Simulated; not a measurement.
GaSb, before and after

Recipe of this trial structure of GaSb: species swapped into a database cell of AsRu (Pnma, No. 62), with Sb on the As sites and Ga on the Ru sites. Its size is a rough estimate.

start.cif

```cif
data_structure
_symmetry_space_group_name_H-M 'P 1'
_symmetry_Int_Tables_number 1
_cell_length_a 6.2653
_cell_length_b 3.6541
_cell_length_c 6.9619
_cell_angle_alpha 90.000
_cell_angle_beta 90.000
_cell_angle_gamma 90.000
_cell_volume 159.39
loop_
_atom_site_label
_atom_site_type_symbol
_atom_site_fract_x
_atom_site_fract_y
_atom_site_fract_z
_atom_site_occupancy
Ga1 Ga 0.49457 0.25000 0.70446 1
Ga2 Ga 0.50543 0.75000 0.29554 1
Ga3 Ga 0.99457 0.25000 0.79554 1
Ga4 Ga 0.00543 0.75000 0.20446 1
Sb1 Sb 0.69622 0.25000 0.06990 1
Sb2 Sb 0.30378 0.75000 0.93010 1
Sb3 Sb 0.19622 0.25000 0.43010 1
Sb4 Sb 0.80378 0.75000 0.56990 1
```

Computed with DFT PBE, scalar-relativistic, plane waves, PAW. Cutoff 420 eV, Gaussian smearing, Γ-centred meshes. Cell and atoms relax first on a coarse mesh, the cell is then made exact in the group found at 0.06 to 0.08 Å, and last on a converged mesh; the steps can't lower the symmetry of their start. No spin polarisation.

end.cif

```cif
data_structure
_symmetry_space_group_name_H-M 'P 1'
_symmetry_Int_Tables_number 1
_cell_length_a 4.1806
_cell_length_b 4.1806
_cell_length_c 7.7829
_cell_angle_alpha 90.000
_cell_angle_beta 90.000
_cell_angle_gamma 134.837
_cell_volume 96.46
loop_
_atom_site_label
_atom_site_type_symbol
_atom_site_fract_x
_atom_site_fract_y
_atom_site_fract_z
_atom_site_occupancy
Ga1 Ga 0.00000 0.00000 0.00000 1
Ga2 Ga 0.00000 0.00000 0.50000 1
Sb1 Sb 0.72541 0.27459 0.75000 1
Sb2 Sb 0.27459 0.72541 0.25000 1
```

The symmetry goes from Pnma (No. 62) to Cmcm (No. 63), and the primitive cell from 8 to 4 atoms. The volume per atom grows by 21.0 %, from 19.9 to 24.1 Å³. The shortest distance goes from 2.67 Å (Ga–Sb) to 2.88 Å (Ga–Sb). The end is written in a standard setting, so origin, axes and order of atoms can differ from the start's.

```
Volume per atom                            : 24.11 Å³
Density                                    : 6.59 g/cm³
Energy over the elements                   : +0.04 eV/atom
Gap on the 12×12×6 mesh of the 4-atom cell : 0 eV (a metal)
```

Formation energies are uncorrected and refer to the elements' standard structures at the same level. A positive value: parting into the elements would lower its energy.

The last run used Gaussian smearing of 0.10 eV. These runs have no spin–orbit coupling, which can matter for Sb. A structure relaxed within its symmetry needn't be a true minimum. Another cell of the same search, in F-43m, lies 209 meV/atom lower, so this cell isn't the stable form at this level.

Timing: 3 of the runs behind this (PBE cell relaxation; inputs of 2 to 8 atoms) took 19 s to 2.1 min of wall time each, on one thread of Intel Xeon 6975P-C (Granite Rapids). Launch command: `dft run input.yaml --threads 1 --pin off --max-ram 2560MiB --backend cpu --events-out ev --progress --plain --runs-dir out`. The hosts were shared, and the program was a development build.
